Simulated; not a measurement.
**LaAg (CsCl type): zero-pressure volume and bulk modulus with revPBE + D4**

An exercise on one series of results from a longer session: the logs are not shown, and one member is left open.

Program: an electronic-structure code. Level of theory: DFT revPBE + D4, scalar-relativistic, plane waves, PAW. These are calculated values, not measurements.

1 further run of the same task is left out (it didn't finish).

## Starting point

The structure is cubic, space group Pm-3m (No. 221). The conventional cell has a = 3.760 Å, b = 3.760 Å, c = 3.760 Å, α = 90.00°, β = 90.00°, γ = 90.00°. La (site symmetry m-3m) has 8 Ag at 3.26 Å as nearest neighbours. Ag (site symmetry m-3m) is surrounded by 8 La at 3.26 Å.

Coordinates:

```
CELL_PARAMETERS angstrom
3.76000 0.00000 0.00000
0.00000 3.76000 0.00000
0.00000 0.00000 3.76000
ATOMIC_POSITIONS crystal
La 0.00000 0.00000 0.00000
Ag 0.50000 0.50000 0.50000
```

At PBE, an earlier run found 3.08 GPa for this cell of 26.579 Å³/atom (8×8×8 mesh), metallic. The cell is compressed at this level.

Set-up of the first run:

Contents of input.yaml:

```yaml
crystal:
  lattice:
    - [3.7600005659, 0.0, 0.0]
    - [0.0, 3.7600005659, 0.0]
    - [0.0, 0.0, 3.7600005659]
  atoms:
    - { symbol: La, position: [0.0, 0.0, 0.0] }
    - { symbol: Ag, position: [0.5, 0.5, 0.5] }
basis:
  ecutwfc: 420
  ecutrho_ratio: 4
kpoints:
  mp_grid: { grid: [8, 8, 8] }
hamiltonian:
  xc: revpbe
  dispersion: d4
scf:
  occupations: { method: gaussian, width: 0.05 }
output:
  forces: true
  stress: true
  eigenvalues: true
```

Started as:

```sh
> dft run input.yaml --threads 4 --pin off --max-ram 6144MiB --backend cpu --events-out ev --progress --plain --runs-dir out
```

Among the steps run: At the given cell; Stepping to 26.813 Å³/atom; Stepping to 27.213 Å³/atom; Volume × 0.98 of the new zero; Volume × 1.02 of the new zero; Volume × 0.96 of the new zero; Volume × 1.04 of the new zero.

One table of the session follows, with a row left open; its other results are not shown here.

It belongs to the step «Energy and pressure against volume». 

| volume (Å³/atom) | energy (meV/atom) | pressure (GPa) |
| --- | --- | --- |
| 26.125 | 7.79 | 2.38 |
| 26.669 | ? | ? |
| 27.213 | 0.00 | 0.00 |
| 27.758 | 1.76 | -1.02 |
| 28.302 | 6.79 | -1.93 |

Estimate the missing values for volume (Å³/atom) = 26.669.

Worked estimate for «energy (meV/atom)». A straight line through the neighbours (26.125, 7.79) and (27.213, 0.00) gives 7.79 + (0.00 − 7.79) × (26.669 − 26.125) / (27.213 − 26.125) = 3.89; a parabola fitted to 3 rows on both sides gives 2.01.

As computed: energy (meV/atom): 1.88; pressure (GPa): 1.13. In «energy (meV/atom)» the line misses by +2.01 and the parabola by +0.13.

Time and hardware: 8 of the runs behind this (inputs of 2 atoms) needed 0.72 to 0.83 s of wall time each (median 0.81 s), on 4 threads of Arm Neoverse V1. Among them: PBE single point, 0.72 s. The hosts were shared, so the times are rough. The program was a development build.
